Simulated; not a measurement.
# LaAs (rocksalt): zero-pressure volume and bulk modulus with revPBE + D3(BJ)

Aim: take the cell of LaAs (rocksalt) to zero pressure with revPBE + D3(BJ), then fit an equation of state.

Computed with an electronic-structure code (DFT revPBE + D3(BJ), scalar-relativistic, plane waves, PAW, unless a step's input says otherwise).

1 further run of the same task is left out (set aside as unsound or not needed).

### 1 The structure to begin with

It takes space group Fm-3m (No. 225, cubic). The conventional cell has a = 6.125 Å, b = 6.125 Å, c = 6.125 Å, α = 90.00°, β = 90.00°, γ = 90.00°. Around La (site symmetry m-3m) lie 6 As at 3.06 Å. Around As (site symmetry m-3m) lie 6 La at 3.06 Å.

As a file:

```xyz
2
Lattice="0.0000 3.0625 3.0625 3.0625 0.0000 3.0625 3.0625 3.0625 0.0000" Properties=species:S:1:pos:R:3 pbc="T T T"
La    3.0625    3.0625    3.0625
As    0.0000    0.0000    0.0000
```

At PBE, an earlier run found 2.44 GPa for this cell of 28.723 Å³/atom (6×6×6 mesh), a metal on this mesh.

### 2 At the given cell

input.yaml reads:

```yaml
crystal:
  lattice:
    - [0.0, 3.0624999861, 3.0624999861]
    - [3.0624999861, 0.0, 3.0624999861]
    - [3.0624999861, 3.0624999861, 0.0]
  atoms:
    - { symbol: La, position: [0.5, 0.5, 0.5] }
    - { symbol: As, position: [0.0, 0.0, 0.0] }
basis:
  ecutwfc: 420
  ecutrho_ratio: 4
kpoints:
  mp_grid: { grid: [6, 6, 6] }
hamiltonian:
  xc: revpbe
  dispersion: d3bj
scf:
  occupations: { method: gaussian, width: 0.05 }
output:
  forces: true
  stress: true
  eigenvalues: true
```

Command:

```console
$ dft run input.yaml --threads 4 --pin off --max-ram 6144MiB --backend cpu --events-out ev --progress --plain --runs-dir out
```

The program printed (excerpt; [...] marks lines left out):

```text
Warning: RAYON_NUM_THREADS=4 ignored (pool sized by the plan → 4); use --threads N
[...]
Pseudopotentials: kind: paw
Pseudopotential: La, paw, valence charge 11, recommended cutoff 420 eV (normal), La.paw
Pseudopotential: As, paw, valence charge 15, recommended cutoff 420 eV (normal), As.paw
Functional definition: revPBE
[...]
Crystal: 2 atoms, lattice volume = 57.446 Å³
Basis set: ecut = 420 eV, 1139 PW (Γ), exchange–correlation on 60×60×60 points (8 copies of the dense FFT grid, shifted against one another)
Bands: 17, of which v1, the nominal top of the filled ones, is band 13 counted from 1 (12 counted from 0)
Symmetry: 48 space group operations
Space group: Fm-3m (ITA 225), of the structure as read, at distance tolerance 3.9e-5 Å
k-points: 16 of 216
[...]
SCF iter   1: F=—  HF=-11121.861996 eV  |F-HF|=—  |Δ(HF+E_count)|=         —  Δρ=1.36e-3  dr2=1.24e-3  ethr=1.77e-3  ⟨swp⟩=4.0  Hψ=1102  notcnv=0
[...]
SCF iter   6: F=-11121.861394 eV  HF=-11121.861394 eV  |F-HF|=4.99e-9  |Δ(HF+E_count)|=   2.06e-8  Δρ=1.89e-6  dr2=1.64e-9  ethr=1.83e-10  ⟨swp⟩=2.9  Hψ=1095  notcnv=0
[...]
SCF converged after 6 iterations
Free energy (F): -11121.861394 eV
[...]
E sigma→0 (E₀):  -11121.861391 eV
Entropy (-TS):   -0.000005 eV (-0.002 meV/atom)
Fermi energy:    10.189252 eV
[...]
--- Forces (eV/Å), atoms counted from 1 ---
  atom   1  La     0.00000000    -0.00000000    -0.00000000
  atom   2  As    -0.00000000    -0.00000000     0.00000000
[...]
--- Stress (GPa, compression-positive) ---
       -0.849504      -0.000000      -0.000000
       -0.000000      -0.849504       0.000000
       -0.000000       0.000000      -0.849504
  P = ⅓ Tr σ = -0.8495 GPa (-8.495 kbar)
--- Band table (eV; the first three rows and the last of 16) ---
  k-point 0: bands = ["-23.7502", "-23.7502", "-23.7387", "-23.7387", "-23.7387", "-21.8085", "-5.3766", "-5.3766", "-5.3766", "0.3234", "10.3027", "10.3027", "10.3027", "11.8891", "11.8891", "11.8891", "12.6013"]
[...]
```

It took 0.43 s on 4 threads of Intel Xeon Platinum 8488C (Sapphire Rapids), shared host; peak memory 0.41 GiB.

Read off: volume 28.723 Å³/atom, pressure -0.85 GPa, no gap.

### 3 Stepping to 28.560 Å³/atom

input.yaml, as its differences from that of step 2:

```diff
@@ -2,5 +2,5 @@
   lattice:
-    - [0.0, 3.0624999861, 3.0624999861]
-    - [3.0624999861, 0.0, 3.0624999861]
-    - [3.0624999861, 3.0624999861, 0.0]
+    - [0.0, 3.0567076913, 3.0567076913]
+    - [3.0567076913, 0.0, 3.0567076913]
+    - [3.0567076913, 3.0567076913, 0.0]
   atoms:
```

Command:

```console
$ dft run input.yaml --threads 4 --pin off --max-ram 6144MiB --backend cpu --events-out ev --progress --plain --runs-dir out
```

The program printed (excerpt; [...] marks lines left out):

```text
Warning: RAYON_NUM_THREADS=4 ignored (pool sized by the plan → 4); use --threads N
[...]
[... 4 set-up lines as earlier in the session ...]
[...]
Crystal: 2 atoms, lattice volume = 57.120 Å³
Basis set: ecut = 420 eV, 1139 PW (Γ), exchange–correlation on 60×60×60 points (8 copies of the dense FFT grid, shifted against one another)
Bands: 17, of which v1, the nominal top of the filled ones, is band 13 counted from 1 (12 counted from 0)
[... 2 set-up lines as earlier in the session ...]
k-points: 16 of 216
[...]
SCF iter   1: F=—  HF=-11121.863309 eV  |F-HF|=—  |Δ(HF+E_count)|=         —  Δρ=1.38e-3  dr2=1.27e-3  ethr=1.77e-3  ⟨swp⟩=4.0  Hψ=1100  notcnv=0
[...]
SCF iter   6: F=-11121.862721 eV  HF=-11121.862721 eV  |F-HF|=2.82e-9  |Δ(HF+E_count)|=   2.65e-8  Δρ=1.87e-6  dr2=1.23e-9  ethr=1.57e-10  ⟨swp⟩=2.8  Hψ=1070  notcnv=0
[...]
SCF converged after 6 iterations
Free energy (F): -11121.862721 eV
[...]
E sigma→0 (E₀):  -11121.862720 eV
Entropy (-TS):   -0.000002 eV (-0.001 meV/atom)
Fermi energy:    10.256754 eV
[...]
--- Forces (eV/Å), atoms counted from 1 ---
  atom   1  La     0.00000000     0.00000000    -0.00000000
  atom   2  As    -0.00000000     0.00000000     0.00000000
[...]
--- Stress (GPa, compression-positive) ---
       -0.457950      -0.000000      -0.000000
       -0.000000      -0.457950       0.000000
        0.000000      -0.000000      -0.457950
  P = ⅓ Tr σ = -0.4580 GPa (-4.580 kbar)
--- Band table (eV; the first three rows and the last of 16) ---
  k-point 0: bands = ["-23.6774", "-23.6774", "-23.6657", "-23.6657", "-23.6657", "-21.7152", "-5.2837", "-5.2837", "-5.2837", "0.3836", "10.3773", "10.3773", "10.3773", "11.9615", "11.9615", "11.9615", "12.6913"]
[...]
```

Wall time 0.42 s (4 threads of Intel Xeon Platinum 8488C (Sapphire Rapids), shared host); peak memory 0.42 GiB.

Read off: volume 28.560 Å³/atom, pressure -0.46 GPa, metallic.

### 4 Stepping to 28.376 Å³/atom

input.yaml, as its differences from that of step 3:

```diff
@@ -2,5 +2,5 @@
   lattice:
-    - [0.0, 3.0567076913, 3.0567076913]
-    - [3.0567076913, 0.0, 3.0567076913]
-    - [3.0567076913, 3.0567076913, 0.0]
+    - [0.0, 3.0501291552, 3.0501291552]
+    - [3.0501291552, 0.0, 3.0501291552]
+    - [3.0501291552, 3.0501291552, 0.0]
   atoms:
```

Command:

```console
$ dft run input.yaml --threads 4 --pin off --max-ram 6144MiB --backend cpu --events-out ev --progress --plain --runs-dir out
```

The program printed (excerpt; [...] marks lines left out):

```text
Warning: RAYON_NUM_THREADS=4 ignored (pool sized by the plan → 4); use --threads N
[...]
[... 4 set-up lines as earlier in the session ...]
[...]
Crystal: 2 atoms, lattice volume = 56.752 Å³
Basis set: ecut = 420 eV, 1067 PW (Γ), exchange–correlation on 60×60×60 points (8 copies of the dense FFT grid, shifted against one another)
Bands: 17, of which v1, the nominal top of the filled ones, is band 13 counted from 1 (12 counted from 0)
[... 1 set-up line as earlier in the session ...]
Space group: Fm-3m (ITA 225), of the structure as read, at distance tolerance 3.8e-5 Å
k-points: 16 of 216
[...]
SCF iter   1: F=—  HF=-11121.863807 eV  |F-HF|=—  |Δ(HF+E_count)|=         —  Δρ=1.40e-3  dr2=1.30e-3  ethr=1.77e-3  ⟨swp⟩=4.1  Hψ=1112  notcnv=0
[...]
SCF iter   6: F=-11121.863250 eV  HF=-11121.863250 eV  |F-HF|=7.15e-10  |Δ(HF+E_count)|=   2.61e-8  Δρ=2.60e-6  dr2=1.64e-9  ethr=1.64e-10  ⟨swp⟩=2.8  Hψ=1066  notcnv=0
[...]
SCF converged after 6 iterations
Free energy (F): -11121.863250 eV
[...]
E sigma→0 (E₀):  -11121.863250 eV
Entropy (-TS):   -0.000001 eV (-0.001 meV/atom)
Fermi energy:    10.335248 eV
[...]
--- Forces (eV/Å), atoms counted from 1 ---
  atom   1  La     0.00000000     0.00000000     0.00000000
  atom   2  As    -0.00000000     0.00000000     0.00000000
[...]
--- Stress (GPa, compression-positive) ---
       -0.000878      -0.000000      -0.000000
       -0.000000      -0.000878      -0.000000
       -0.000000      -0.000000      -0.000878
  P = ⅓ Tr σ = -0.0009 GPa (-0.009 kbar)
--- Band table (eV; the first three rows and the last of 16) ---
  k-point 0: bands = ["-23.5942", "-23.5942", "-23.5824", "-23.5824", "-23.5824", "-21.6086", "-5.1775", "-5.1775", "-5.1775", "0.4527", "10.4626", "10.4626", "10.4626", "12.0442", "12.0442", "12.0442", "12.7941"]
[...]
```

Wall time 0.44 s (4 threads of Intel Xeon Platinum 8488C (Sapphire Rapids), shared host); peak memory 0.42 GiB.

In short: volume 28.376 Å³/atom, pressure 0.00 GPa, metallic.

### 5 Volume × 0.98 of the new zero

input.yaml, as its differences from that of step 4:

```diff
@@ -2,5 +2,5 @@
   lattice:
-    - [0.0, 3.0501291552, 3.0501291552]
-    - [3.0501291552, 0.0, 3.0501291552]
-    - [3.0501291552, 3.0501291552, 0.0]
+    - [0.0, 3.0296578729, 3.0296578729]
+    - [3.0296578729, 0.0, 3.0296578729]
+    - [3.0296578729, 3.0296578729, 0.0]
   atoms:
```

Command:

```console
$ dft run input.yaml --threads 4 --pin off --max-ram 6144MiB --backend cpu --events-out ev --progress --plain --runs-dir out
```

The program printed (excerpt; [...] marks lines left out):

```text
Warning: RAYON_NUM_THREADS=4 ignored (pool sized by the plan → 4); use --threads N
[...]
[... 4 set-up lines as earlier in the session ...]
[...]
Crystal: 2 atoms, lattice volume = 55.617 Å³
Basis set: ecut = 420 eV, 1067 PW (Γ), exchange–correlation on 60×60×60 points (8 copies of the dense FFT grid, shifted against one another)
Bands: 17, of which v1, the nominal top of the filled ones, is band 13 counted from 1 (12 counted from 0)
[... 2 set-up lines as earlier in the session ...]
k-points: 16 of 216
[...]
SCF iter   1: F=—  HF=-11121.858651 eV  |F-HF|=—  |Δ(HF+E_count)|=         —  Δρ=1.48e-3  dr2=1.38e-3  ethr=1.77e-3  ⟨swp⟩=4.0  Hψ=1104  notcnv=0
[...]
SCF iter   6: F=-11121.857993 eV  HF=-11121.857993 eV  |F-HF|=1.90e-9  |Δ(HF+E_count)|=   2.74e-8  Δρ=4.37e-6  dr2=3.94e-9  ethr=2.16e-10  ⟨swp⟩=2.8  Hψ=1061  notcnv=0
[...]
SCF converged after 6 iterations
Free energy (F): -11121.857993 eV
[...]
E sigma→0 (E₀):  -11121.857992 eV
Entropy (-TS):   -0.000002 eV (-0.001 meV/atom)
Fermi energy:    10.605437 eV
[...]
--- Forces (eV/Å), atoms counted from 1 ---
  atom   1  La     0.00000000    -0.00000000    -0.00000000
  atom   2  As    -0.00000000     0.00000000    -0.00000000
[...]
--- Stress (GPa, compression-positive) ---
        1.509989       0.000000      -0.000000
        0.000000       1.509989      -0.000000
        0.000000       0.000000       1.509989
  P = ⅓ Tr σ = 1.5100 GPa (15.100 kbar)
--- Band table (eV; the first three rows and the last of 16) ---
  k-point 0: bands = ["-23.3317", "-23.3317", "-23.3191", "-23.3191", "-23.3191", "-21.2727", "-4.8424", "-4.8424", "-4.8424", "0.6717", "10.7327", "10.7327", "10.7327", "12.3054", "12.3054", "12.3054", "13.1179"]
[...]
```

Wall time 0.42 s (4 threads of Intel Xeon Platinum 8488C (Sapphire Rapids), shared host); peak memory 0.41 GiB.

Read off: volume 27.809 Å³/atom, pressure 1.51 GPa, a metal on this mesh.

### 6 Volume × 1.02 of the new zero

input.yaml, as its differences from that of step 5:

```diff
@@ -2,5 +2,5 @@
   lattice:
-    - [0.0, 3.0296578729, 3.0296578729]
-    - [3.0296578729, 0.0, 3.0296578729]
-    - [3.0296578729, 3.0296578729, 0.0]
+    - [0.0, 3.0703292747, 3.0703292747]
+    - [3.0703292747, 0.0, 3.0703292747]
+    - [3.0703292747, 3.0703292747, 0.0]
   atoms:
```

Command:

```console
$ dft run input.yaml --threads 4 --pin off --max-ram 6144MiB --backend cpu --events-out ev --progress --plain --runs-dir out
```

The program printed (excerpt; [...] marks lines left out):

```text
Warning: RAYON_NUM_THREADS=4 ignored (pool sized by the plan → 4); use --threads N
[...]
[... 4 set-up lines as earlier in the session ...]
[...]
Crystal: 2 atoms, lattice volume = 57.888 Å³
Basis set: ecut = 420 eV, 1139 PW (Γ), exchange–correlation on 60×60×60 points (8 copies of the dense FFT grid, shifted against one another)
Bands: 17, of which v1, the nominal top of the filled ones, is band 13 counted from 1 (12 counted from 0)
[... 2 set-up lines as earlier in the session ...]
k-points: 16 of 216
[...]
SCF iter   1: F=—  HF=-11121.858903 eV  |F-HF|=—  |Δ(HF+E_count)|=         —  Δρ=1.33e-3  dr2=1.19e-3  ethr=1.77e-3  ⟨swp⟩=4.0  Hψ=1107  notcnv=0
[...]
SCF iter   6: F=-11121.858337 eV  HF=-11121.858337 eV  |F-HF|=3.73e-9  |Δ(HF+E_count)|=   1.63e-8  Δρ=2.17e-6  dr2=2.58e-9  ethr=1.95e-10  ⟨swp⟩=2.9  Hψ=1090  notcnv=0
[...]
SCF converged after 6 iterations
Free energy (F): -11121.858337 eV
[...]
E sigma→0 (E₀):  -11121.858332 eV
Entropy (-TS):   -0.000011 eV (-0.005 meV/atom)
Fermi energy:    10.098897 eV
[...]
--- Forces (eV/Å), atoms counted from 1 ---
  atom   1  La     0.00000000     0.00000000     0.00000000
  atom   2  As    -0.00000000    -0.00000000     0.00000000
[...]
--- Stress (GPa, compression-positive) ---
       -1.362493      -0.000000      -0.000000
        0.000000      -1.362493       0.000000
        0.000000       0.000000      -1.362493
  P = ⅓ Tr σ = -1.3625 GPa (-13.625 kbar)
--- Band table (eV; the first three rows and the last of 16) ---
  k-point 0: bands = ["-23.8479", "-23.8479", "-23.8366", "-23.8366", "-23.8366", "-21.9338", "-5.5014", "-5.5014", "-5.5014", "0.2427", "10.2027", "10.2027", "10.2027", "11.7919", "11.7919", "11.7919", "12.4804"]
[...]
```

Run time: 1.4 s. Hardware: 4 threads of Intel Xeon Platinum 8488C (Sapphire Rapids), shared host; peak memory 0.42 GiB.

This gives: volume 28.944 Å³/atom, pressure -1.36 GPa, a metal on this mesh.

### 7 Volume × 0.96 of the new zero

input.yaml, as its differences from that of step 6:

```diff
@@ -2,5 +2,5 @@
   lattice:
-    - [0.0, 3.0703292747, 3.0703292747]
-    - [3.0703292747, 0.0, 3.0703292747]
-    - [3.0703292747, 3.0703292747, 0.0]
+    - [0.0, 3.0089061403, 3.0089061403]
+    - [3.0089061403, 0.0, 3.0089061403]
+    - [3.0089061403, 3.0089061403, 0.0]
   atoms:
```

Command:

```console
$ dft run input.yaml --threads 4 --pin off --max-ram 6144MiB --backend cpu --events-out ev --progress --plain --runs-dir out
```

The program printed (excerpt; [...] marks lines left out):

```text
Warning: RAYON_NUM_THREADS=4 ignored (pool sized by the plan → 4); use --threads N
[...]
[... 4 set-up lines as earlier in the session ...]
[...]
Crystal: 2 atoms, lattice volume = 54.482 Å³
Basis set: ecut = 420 eV, 1067 PW (Γ), exchange–correlation on 60×60×60 points (8 copies of the dense FFT grid, shifted against one another)
Bands: 17, of which v1, the nominal top of the filled ones, is band 13 counted from 1 (12 counted from 0)
[... 2 set-up lines as earlier in the session ...]
k-points: 16 of 216
[...]
SCF iter   1: F=—  HF=-11121.842101 eV  |F-HF|=—  |Δ(HF+E_count)|=         —  Δρ=1.53e-3  dr2=1.38e-3  ethr=1.77e-3  ⟨swp⟩=4.0  Hψ=1103  notcnv=0
[...]
SCF iter   6: F=-11121.841476 eV  HF=-11121.841476 eV  |F-HF|=3.13e-9  |Δ(HF+E_count)|=   4.01e-8  Δρ=4.56e-6  dr2=4.13e-9  ethr=2.21e-10  ⟨swp⟩=2.8  Hψ=1097  notcnv=0
[...]
SCF converged after 6 iterations
Free energy (F): -11121.841476 eV
[...]
E sigma→0 (E₀):  -11121.841460 eV
Entropy (-TS):   -0.000033 eV (-0.016 meV/atom)
Fermi energy:    10.874036 eV
[...]
--- Forces (eV/Å), atoms counted from 1 ---
  atom   1  La     0.00000000    -0.00000000    -0.00000000
  atom   2  As    -0.00000000     0.00000000    -0.00000000
[...]
--- Stress (GPa, compression-positive) ---
        3.183641       0.000000      -0.000000
        0.000000       3.183641       0.000000
        0.000000       0.000000       3.183641
  P = ⅓ Tr σ = 3.1836 GPa (31.836 kbar)
--- Band table (eV; the first three rows and the last of 16) ---
  k-point 0: bands = ["-23.0600", "-23.0600", "-23.0468", "-23.0468", "-23.0468", "-20.9257", "-4.4957", "-4.4957", "-4.4957", "0.9004", "11.0135", "11.0135", "11.0135", "12.5760", "12.5760", "12.5760", "13.4522"]
[...]
```

It took 1.5 s on 4 threads of Intel Xeon Platinum 8488C (Sapphire Rapids), shared host; peak memory 0.41 GiB.

Read off: volume 27.241 Å³/atom, pressure 3.18 GPa, no gap.

### 8 Volume × 1.04 of the new zero

input.yaml, as its differences from that of step 7:

```diff
@@ -2,5 +2,5 @@
   lattice:
-    - [0.0, 3.0089061403, 3.0089061403]
-    - [3.0089061403, 0.0, 3.0089061403]
-    - [3.0089061403, 3.0089061403, 0.0]
+    - [0.0, 3.0902670365, 3.0902670365]
+    - [3.0902670365, 0.0, 3.0902670365]
+    - [3.0902670365, 3.0902670365, 0.0]
   atoms:
```

Command:

```console
$ dft run input.yaml --threads 4 --pin off --max-ram 6144MiB --backend cpu --events-out ev --progress --plain --runs-dir out
```

The program printed (excerpt; [...] marks lines left out):

```text
Warning: RAYON_NUM_THREADS=4 ignored (pool sized by the plan → 4); use --threads N
[...]
[... 4 set-up lines as earlier in the session ...]
[...]
Crystal: 2 atoms, lattice volume = 59.023 Å³
Basis set: ecut = 420 eV, 1139 PW (Γ), exchange–correlation on 60×60×60 points (8 copies of the dense FFT grid, shifted against one another)
Bands: 17, of which v1, the nominal top of the filled ones, is band 13 counted from 1 (12 counted from 0)
[... 2 set-up lines as earlier in the session ...]
k-points: 16 of 216
[...]
SCF iter   1: F=—  HF=-11121.844750 eV  |F-HF|=—  |Δ(HF+E_count)|=         —  Δρ=1.24e-3  dr2=1.02e-3  ethr=1.77e-3  ⟨swp⟩=4.0  Hψ=1103  notcnv=0
[...]
SCF iter   6: F=-11121.844260 eV  HF=-11121.844260 eV  |F-HF|=1.70e-9  |Δ(HF+E_count)|=   1.44e-8  Δρ=2.22e-6  dr2=3.02e-9  ethr=2.32e-10  ⟨swp⟩=3.2  Hψ=1055  notcnv=0
[...]
SCF converged after 6 iterations
Free energy (F): -11121.844260 eV
[...]
E sigma→0 (E₀):  -11121.844229 eV
Entropy (-TS):   -0.000061 eV (-0.030 meV/atom)
Fermi energy:    9.872537 eV
[...]
--- Forces (eV/Å), atoms counted from 1 ---
  atom   1  La     0.00000000    -0.00000000    -0.00000000
  atom   2  As    -0.00000000     0.00000000     0.00000000
[...]
--- Stress (GPa, compression-positive) ---
       -2.587937      -0.000000       0.000000
       -0.000000      -2.587937       0.000000
        0.000000       0.000000      -2.587937
  P = ⅓ Tr σ = -2.5879 GPa (-25.879 kbar)
--- Band table (eV; the first three rows and the last of 16) ---
  k-point 0: bands = ["-24.0929", "-24.0929", "-24.0822", "-24.0822", "-24.0822", "-22.2487", "-5.8147", "-5.8147", "-5.8147", "0.0414", "9.9525", "9.9525", "9.9525", "11.5480", "11.5480", "11.5480", "12.1766"]
[...]
```

It took 0.44 s on 4 threads of Intel Xeon Platinum 8488C (Sapphire Rapids), shared host; peak memory 0.42 GiB.

In short: volume 29.511 Å³/atom, pressure -2.59 GPa, a metal on this mesh.

### 9 Energy and pressure against volume

Energies have the smearing extrapolated to zero and count from the lowest point.

| volume (Å³/atom) | energy (meV/atom) | pressure (GPa) |
| --- | --- | --- |
| 27.241 | 10.89 | 3.18 |
| 27.809 | 2.63 | 1.51 |
| 28.376 | 0.00 | 0.00 |
| 28.944 | 2.46 | -1.36 |
| 29.511 | 9.51 | -2.59 |

volume (Å³/atom), energy (meV/atom) and a bar:
```
    27.24       10.9 ##############################
    27.81        2.6 #######
    28.38        0.0 
    28.94        2.5 #######
    29.51        9.5 ##########################
```

### 10 Summary of results

```
         quantity           value
               V0  28.376 Å³/atom
               B0          72 GPa
  gap on the mesh    none (metal)
dispersion energy   -754 meV/atom
      time in all           5.1 s
```

In words: revPBE + D3(BJ) puts the minimum at 28.38 Å³/atom, -1.2 % from the cell given, which stood at 2.4 GPa under PBE, with a bulk modulus of 72 GPa. The PAW datasets were made for PBE.
